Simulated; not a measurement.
The calculation used an electronic-structure code, DFT PBE, scalar-relativistic, plane waves, PAW. Cutoff 420 eV, Γ-centred meshes of about 0.25 Å⁻¹ or finer for metals and 0.3 Å⁻¹ for insulators (2π included), Gaussian smearing. Collinear spin where magnetic atoms keep a moment.

All energies are static (0 K, no zero-point motion).

Compare these two cells of Mg₃TiCu₄, each relaxed at this level.

A. (no moments)

```cif
data_structure
_symmetry_space_group_name_H-M 'P4/mmm'
_symmetry_Int_Tables_number 123
_cell_length_a 6.3389
_cell_length_b 6.3389
_cell_length_c 3.0862
_cell_angle_alpha 90.000
_cell_angle_beta 90.000
_cell_angle_gamma 90.000
_cell_volume 124.01
loop_
_atom_site_label
_atom_site_type_symbol
_atom_site_symmetry_multiplicity
_atom_site_Wyckoff_symbol
_atom_site_fract_x
_atom_site_fract_y
_atom_site_fract_z
_atom_site_occupancy
Mg1 Mg 1 b 0.00000 0.00000 0.50000 1
Mg2 Mg 2 e 0.50000 0.00000 0.50000 1
Ti1 Ti 1 d 0.50000 0.50000 0.50000 1
Cu1 Cu 4 j 0.73589 0.73589 0.00000 1
```

B. (ferromagnetic moments up to 1.0 μB)

```cif
data_structure
_symmetry_space_group_name_H-M 'Im-3m'
_symmetry_Int_Tables_number 229
_cell_length_a 6.2755
_cell_length_b 6.2755
_cell_length_c 6.2755
_cell_angle_alpha 90.000
_cell_angle_beta 90.000
_cell_angle_gamma 90.000
_cell_volume 247.14
loop_
_atom_site_label
_atom_site_type_symbol
_atom_site_symmetry_multiplicity
_atom_site_Wyckoff_symbol
_atom_site_fract_x
_atom_site_fract_y
_atom_site_fract_z
_atom_site_occupancy
Mg1 Mg 6 b 0.50000 0.00000 0.00000 1
Ti1 Ti 2 a 0.00000 0.00000 0.00000 1
Cu1 Cu 8 c 0.25000 0.25000 0.25000 1
```

**Question.** Which form is favoured at zero pressure, and by what margin per atom?

**Answer.** A is lower, by 62 meV/atom. A has space group P4/mmm (No. 123), 15.5 Å³/atom and no gap on its mesh; B has space group Im-3m (No. 229), 15.4 Å³/atom and no gap. Counting all near atoms (those within 1.25 times the shortest distance at each site; a plus sign parts nearer from farther groups; a slash parts the counts of unlike sites), A has Mg 14/8+6, Ti 8+6, Cu 12 and B has Mg 8+6, Ti 8+6, Cu 8+6. Their magnetic states differ too. Both come from trial cells of a structure search.

Another magnetic order may lie lower. Trial moments fell under 0.15 μB along the way in P4/mmm; another start might hold them. With atoms moved at random, A came back. B had no clear such test and can be a saddle point.

Wall time of the runs, where recorded: PBE single point (8 atoms), 63 s on one thread; PBE cell relaxation (2 runs, 8 atoms), 2.3 to 6.6 min each on one thread; PBE phonon run, 14 min on 3 threads. They ran on Arm Neoverse V1. Launch command of the longest: `dft run input.yaml --threads 3 --pin off --max-ram 7680MiB --backend cpu --events-out ev --progress --plain --runs-dir out`. This isn't a like-for-like benchmark. The hosts were shared with other jobs. The program was a development build.
